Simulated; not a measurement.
**Relaxing an invented BN structure**

Method: DFT PBE, scalar-relativistic, plane waves, PAW. Cutoff 420 eV, Gaussian smearing, Γ-centred meshes. Cell and atoms relax first on a coarse mesh and then on a converged one. In between, the cell is made exact in the group found at 0.06 Å. The steps can't lower the symmetry of their start. No spin polarisation.

Recipe of this trial structure of BN: 4-connected net, two elements alternating (Pm-3n, No. 223). Its size is a rough estimate.

```
CELL_PARAMETERS angstrom
4.18607 0.00000 0.00000
0.00000 4.18607 0.00000
0.00000 0.00000 4.18607
ATOMIC_POSITIONS crystal
B 0.50000 0.00000 0.75000
B 0.75000 0.50000 0.00000
B 0.00000 0.75000 0.50000
B 0.50000 0.00000 0.25000
B 0.25000 0.50000 0.00000
B 0.00000 0.25000 0.50000
N 0.00000 0.50000 0.75000
N 0.75000 0.00000 0.50000
N 0.50000 0.75000 0.00000
N 0.00000 0.50000 0.25000
N 0.25000 0.00000 0.50000
N 0.50000 0.25000 0.00000
```

Formation energies are uncorrected and refer to the elements' standard structures at the same level (N₂ as a molecule).

**Question.** What does it relax into?

**Answer.** The symmetry stays Pm-3n (No. 223). The volume per atom grows by 19.3 %, from 6.1 to 7.3 Å³. The shortest distance goes from 1.48 Å (B–N) to 1.57 Å (B–N). The energy falls by about 0.23 eV/atom (the start's value is from the coarse mesh). Conventional cell: a = 4.440 Å. B is surrounded by 4 N at 1.57 Å; around N lie 4 B at 1.57 Å.

```cif
data_structure
_symmetry_space_group_name_H-M 'P 1'
_symmetry_Int_Tables_number 1
_cell_length_a 4.4402
_cell_length_b 4.4402
_cell_length_c 4.4402
_cell_angle_alpha 90.000
_cell_angle_beta 90.000
_cell_angle_gamma 90.000
_cell_volume 87.54
loop_
_atom_site_label
_atom_site_type_symbol
_atom_site_fract_x
_atom_site_fract_y
_atom_site_fract_z
_atom_site_occupancy
B1 B 0.50000 0.00000 0.75000 1
B2 B 0.75000 0.50000 0.00000 1
B3 B 0.00000 0.75000 0.50000 1
B4 B 0.50000 0.00000 0.25000 1
B5 B 0.25000 0.50000 0.00000 1
B6 B 0.00000 0.25000 0.50000 1
N1 N 0.00000 0.50000 0.75000 1
N2 N 0.75000 0.00000 0.50000 1
N3 N 0.50000 0.75000 0.00000 1
N4 N 0.00000 0.50000 0.25000 1
N5 N 0.25000 0.00000 0.50000 1
N6 N 0.50000 0.25000 0.00000 1
```

**Question.** How does it come out in energy, and is it a metal?

**Answer.** The energy over the elements is −0.917 eV/atom and the gap on the 6×6×6 mesh of the 12-atom cell is 4.63 eV.

The last run used Gaussian smearing of 0.02 eV. Kohn–Sham gaps at this level usually fall short of measured ones. A structure relaxed within its symmetry needn't be a true minimum. Another cell of BN relaxed alike, in Pnma, lies 63 meV/atom lower, so this cell isn't the stable form at this level.

Wall-clock times, where recorded: PBE single point (12 atoms), 2 s; PBE cell relaxation (3 runs, 8 to 12 atoms), 15 to 39 s each. They ran on one thread of Arm Neoverse V1. Launch command: `dft run input.yaml --threads 1 --pin off --max-ram 2560MiB --backend cpu --events-out ev --progress --plain --runs-dir out`. The times give a sense of scale, and aren't a controlled comparison. The hosts were shared with other jobs. The program was a development build.
